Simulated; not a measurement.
Input

```yaml
crystal:
  lattice:
    - [2.752171349, 0.0, 0.0]
    - [0.0, 2.752171349, 0.0]
    - [0.0, 0.0, 2.752171349]
  atoms:
    - { symbol: Ag, position: [0.0, 0.0, 0.0] }
hamiltonian:
  xc: pbe
  pseudopotentials:
    kind: paw
    paw:
      Ag: "pseudopotentials/Ag.paw"
basis:
  ecutwfc: 420
  fft_grid_basis: typed
kpoints:
  mp_grid: { grid: [19, 19, 19], shift: [0, 0, 0] }
magnetization:
  spin_polarized: false
scf:
  occupations: { method: fermi_dirac, width: 0.1 }
```

Output

```
Engine: dft, x86_64-unknown-linux-gnu
Pseudopotentials: kind: paw
Pseudopotential: Ag, paw, valence charge 19, recommended cutoff 420 eV (normal) 
Functional definition: PBE
  parameter kappa = 0.804
  parameter beta = 0.06672455060314922
  exchange = pbe_x(kappa = kappa, mu = beta*pi^2/3)
  correlation = pbe_c(beta = beta)
Crystal: 1 atoms, lattice volume = 20.846 Å³
Basis set: ecut = 420 eV, 437 PW (Γ)
Bands: 14, of which v1, the nominal top of the filled ones, is band 10 counted from 1 (9 counted from 0)
Symmetry: 48 space group operations
Space group: Pm-3m (ITA 221), of the structure as read, at distance tolerance 2.8e-5 Å
k-points: 220 of 6859
Non-local potential: Ag, projectors of the file, l = 0: 3, l = 1: 2, l = 2: 2, l = 3: 1
PAW form: soft (Blöchl's): semilocal exchange-correlation on the pseudo side does not see the compensation charge
PAW one-centre angular grid: Ag, 590 points (default); XC on 64 Gauss nodes
Initial density: superposition of atomic densities (neutral atoms: chi_scale 0, normalization atom), corrected by the library's trained network
Initial wavefunctions: pseudopotential atomic-orbital guess
Functional: x = pbe(κ = 0.804, μ = 0.2195149727645171), c = pbe(β = 0.06672455060314922)
SCF iter   1: F=—  HF=-7590.225739 eV  |F-HF|=—  |Δ(HF+E_count)|=         —  Δρ=1.23e-3  dr2=3.10e-4  ethr=1.77e-3  ⟨swp⟩=5.0  Hψ=15437  notcnv=0
SCF iter   2: F=—  HF=-7590.226002 eV  |F-HF|=—  |Δ(HF+E_count)|=   2.63e-4  Δρ=6.57e-4  dr2=1.01e-4  ethr=1.63e-6  ⟨swp⟩=2.1  Hψ=6054  notcnv=0
SCF iter   3: F=—  HF=-7590.226044 eV  |F-HF|=—  |Δ(HF+E_count)|=   4.17e-5  Δρ=1.66e-4  dr2=7.24e-6  ethr=5.34e-7  ⟨swp⟩=1.9  Hψ=3591  notcnv=0
SCF iter   4: F=—  HF=-7590.226040 eV  |F-HF|=—  |Δ(HF+E_count)|=   3.61e-6  Δρ=9.29e-5  dr2=1.46e-6  ethr=3.81e-8  ⟨swp⟩=2.0  Hψ=4265  notcnv=0
iter 5 did not close the SCF: its close was put off for the readings that it lacked (scf_convergence_deferred on its scf_iter line)
SCF iter   5: F=-7590.226040 eV  HF=-7590.226040 eV  |F-HF|=1.03e-8  |Δ(HF+E_count)|=   2.72e-7  Δρ=1.11e-5  dr2=1.88e-8  ethr=7.70e-9  ⟨swp⟩=2.6  Hψ=4833  notcnv=0
SCF iter   6: F=-7590.226040 eV  HF=-7590.226040 eV  |F-HF|=1.55e-11  |Δ(HF+E_count)|=   1.23e-9  Δρ=1.24e-6  dr2=2.05e-10  ethr=9.92e-11  ⟨swp⟩=1.0  Hψ=8557  notcnv=0
SCF 1 converged in 6 iterations: F = -7590.226040 eV  dr2 = 2.05e-10
SCF converged after 6 iterations
Free energy (F): -7590.226040 eV
Harris-Foulkes:  -7590.226040 eV  (|F-HF|=1.55e-11)
Internal energy: -7590.217310 eV  (E = F + TS)
E sigma→0 (E₀):  -7590.221675 eV
Entropy (-TS):   -0.008730 eV (-8.730 meV/atom)
Fermi energy:    13.197720 eV
--- Per-component energies (eV) ---
  E_band       = -306.012179
  E_kinetic    = 527.206231
  E_local      = -2595.829946  (includes V_loc(G=0)·N_el)
  E_nonlocal   = 80.319786
  E_hartree    = 1164.402119
  E_xc         = -184.273913
  E_vxc        = -234.054187  (∫ρ·V_xc dr)
  E_paw        = -3902.513218  (= ΣΔE_a)
  E_vpaw       = -412.457835  (= ΣTr[D̂ρ^β])
  E_aug_tail   = 0.000305  (compensation charges beyond the density's cutoff)
  E_ewald      = -2679.528674
  E_smearing   = -0.008730  (= −TS)
  E_closure    = 0.000000  (closes the sum)
  Σ components = -7590.226040   (vs F -7590.226040, Δ=0.00e0)
```

Launched by

```sh
dft run input.yaml --threads 1 --pin off --max-ram 3584MiB --backend cpu --events-out ev --progress --plain --runs-dir out
```

On 1 thread of Intel(R) Xeon(R) Platinum 8259CL CPU @ 2.50GHz (Skylake/Cascade Lake) (shared host) this took about 3.5 s of wall time and 3.5 s of CPU time.
